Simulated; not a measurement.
# InN: how the settings move a single-point run

How sensitive is a single-point run of InN to its settings? A reference run comes first, then one run with altered input.

Program: an electronic-structure code. Level of theory: reference: DFT, LDA, PAW with the program's default frozen-core files, scalar-relativistic. These are calculated values, not measurements.

## (1) Starting point

Symmetry: P6_3mc, No. 186, hexagonal system. The conventional cell has a = 3.551 Å, b = 3.551 Å, c = 5.733 Å, α = 90.00°, β = 90.00°, γ = 120.00°. Around In (site symmetry 3m) lie 4 N at 2.16 to 2.17 Å. N (site symmetry 3m) has 4 In at 2.16 to 2.17 Å as nearest neighbours.

Coordinates:

```cif
data_structure
_symmetry_space_group_name_H-M 'P6_3mc'
_symmetry_Int_Tables_number 186
_cell_length_a 3.5506
_cell_length_b 3.5506
_cell_length_c 5.7326
_cell_angle_alpha 90.000
_cell_angle_beta 90.000
_cell_angle_gamma 120.000
_cell_volume 62.59
loop_
_atom_site_label
_atom_site_type_symbol
_atom_site_symmetry_multiplicity
_atom_site_Wyckoff_symbol
_atom_site_fract_x
_atom_site_fract_y
_atom_site_fract_z
_atom_site_occupancy
In1 In 2 b 0.66667 0.33333 0.50048 1
N1 N 2 b 0.66667 0.33333 0.87952 1
```

## (2) Reference

input.yaml reads:

```yaml
crystal:
  lattice:
    - [3.5506212421, 0.0, 0.0]
    - [-1.775310621, 3.0749281949, 0.0]
    - [0.0, 0.0, 5.73255892]
  atoms:
    - { symbol: In, position: [0.6666666667, 0.3333333333, 0.50047693] }
    - { symbol: In, position: [0.3333333333, 0.6666666667, 0.00047693] }
    - { symbol: "N", position: [0.6666666667, 0.3333333333, 0.87952307] }
    - { symbol: "N", position: [0.3333333333, 0.6666666667, 0.37952307] }
kpoints:
  mp_grid: { grid: [13, 13, 7] }
  band_path:
    path:
      - [0.0, 0.0, 0.0]
      - [0.5, 0.0, 0.0]
      - [0.3333333333, 0.3333333333, 0.0]
      - [0.0, 0.0, 0.0]
      - [0.0, 0.0, 0.5]
      - [0.5, 0.0, 0.5]
      - [0.3333333333, 0.3333333333, 0.5]
      - [0.0, 0.0, 0.5]
      - [0.5, 0.0, 0.5]
    npoints: 5
scf:
  occupations: { method: fermi_dirac, width: 0.03 }
hamiltonian:
  xc: lda
  pseudopotentials: { kind: paw }
output:
  forces: true
  stress: true
  eigenvalues: true
  efg: { contact_densities: true }
```

Launch:

```console
$ dft run input.yaml --threads 1 --pin off --max-ram 4096MiB --backend cpu --events-out ev --progress --plain --runs-dir out
```

## (3) Variant: mixing.algorithm msr1, mixing.beta 0.9

Edit input.yaml of step 2 so:

```diff
@@ -26,2 +26,3 @@
   occupations: { method: fermi_dirac, width: 0.03 }
+  mixing: { algorithm: msr1, beta: 0.9 }
 hamiltonian:
```

What does the calculation give? Wanted: for each run, ending; energy change; pressure; gap; force.

As calculated:

| run | ending | energy change | pressure (GPa) | gap (eV) | force (eV/Å) | cycles | time |
| --- | --- | --- | --- | --- | --- | --- | --- |
| reference | converged | 0 | -5.2 | 0.00 | 0.01 | 6 | 17 s |
| 1: mixing.algorithm msr1, mixing.beta 0.9 | converged | 0.0 meV/atom | -5.2 | 0.00 | 0.01 | 6 | 17 s |

Residual by cycle in the longest SCF loop of each run; runs are numbered as in the table. The quantity is the density residual dr2, in eV.

| cycle | reference | run 1 |
| --- | --- | --- |
| 1 | 0.179 | 0.179 |
| 2 | 0.00739 | 0.101 |
| 3 | 0.00163 | 0.0017 |
| 4 | 9.4e-5 | 8.1e-5 |
| 5 | 4.2e-6 | 4.0e-6 |
| 6 | 8.7e-8 | 8.3e-8 |

What this shows: The changed mixing doesn't alter the result here (within 0.5 meV/atom).

Cost: two timed runs behind this (inputs of 4 atoms) took 17 s of wall time each, on one thread of Arm Neoverse V1. The hosts were shared with other jobs. The program was a development build.
